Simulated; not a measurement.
Method: DFT PBE, scalar-relativistic, plane waves, PAW. All cells share a 420 eV cutoff and Γ-centred k meshes spaced at most about 0.3 Å⁻¹ (about 0.25 or finer for metals, 2π included). No spin polarisation.

Each guess is relaxed in cell and atoms at zero pressure, on a coarse mesh first where it starts far from rest and then on a converged one. The steps can't lower the symmetry of the start, but it can rise. Energies are static (0 K, no zero-point motion).

Two unrelaxed guesses for CsH6:

Guess 1.

```
CELL_PARAMETERS angstrom
0.00000 3.67897 3.67897
3.67897 0.00000 3.67897
3.67897 3.67897 0.00000
ATOMIC_POSITIONS crystal
Cs 0.50000 0.50000 0.50000
H 0.86189 0.13811 0.13811
H 0.13811 0.86189 0.86189
H 0.13811 0.86189 0.13811
H 0.86189 0.13811 0.86189
H 0.13811 0.13811 0.86189
H 0.86189 0.86189 0.13811
```

Guess 2.

```
CELL_PARAMETERS angstrom
-3.21824 3.21824 3.17919
3.21824 -3.21824 3.17919
3.21824 3.21824 -3.17919
ATOMIC_POSITIONS crystal
Cs 0.00000 0.00000 0.00000
H 0.71288 0.71288 0.00000
H 0.28712 0.28712 0.00000
H 0.70988 0.00000 0.70988
H 0.29012 0.00000 0.29012
H 0.00000 0.70988 0.70988
H 0.00000 0.29012 0.29012
```

Question: Which guess leads to the lower structure, and by how much?

Answer: Guess 2 ends lower, by 0.86 eV/atom. Guess 1: Fm-3m at 14.2 Å³/atom → Fm-3m at 15.9 Å³/atom; Guess 2: I4/mmm at 18.8 Å³/atom → Im-3m at 43.7 Å³/atom. Counting H atoms around Cs (those within 1.25 times the shortest such distance or 1.15 times the sum of covalent radii, 1.27 where that leaves under three; a plus sign parts nearer from farther groups), the end of guess 1 has Cs 6 and the end of guess 2 has Cs 6+6. The end of guess 2 holds H–H pairs as short as in free H₂ molecules (shortest 0.76 Å); in the end of guess 1 the shortest H–H distance is 1.34 Å. End of guess 1. Conventional cell: a = 7.633 Å. Around Cs lie 6 H at 2.87 Å; H is surrounded by 4 H at 1.34 Å, 1 H at 1.90 Å and 1 Cs at 2.87 Å. End of guess 2. Conventional cell: a = 8.490 Å. Cs is surrounded by 6 H at 3.87 Å and 6 H at 4.62 Å; around H lie 1 H at 0.76 Å, 1 Cs at 3.87 Å, 8 H at 4.28 Å and 1 Cs at 4.62 Å.

Ends held by symmetry can be saddle points. Neither end is the lowest form computed: that has space group P6/mmm (No. 191) and lies 73 meV/atom below the better end. Even the lowest of the cells shown lies +0.09 eV/atom against the elements. No dispersion correction is applied, so the spacing and binding between layers, chains or molecules are poorly described (Im-3m), and this can change margins and order among such cells. With hydrogen, zero-point motion can shift such differences by 10 meV/atom or more. Some structure types and database cells were kept out of the candidates from the start, so a known form may be missing.
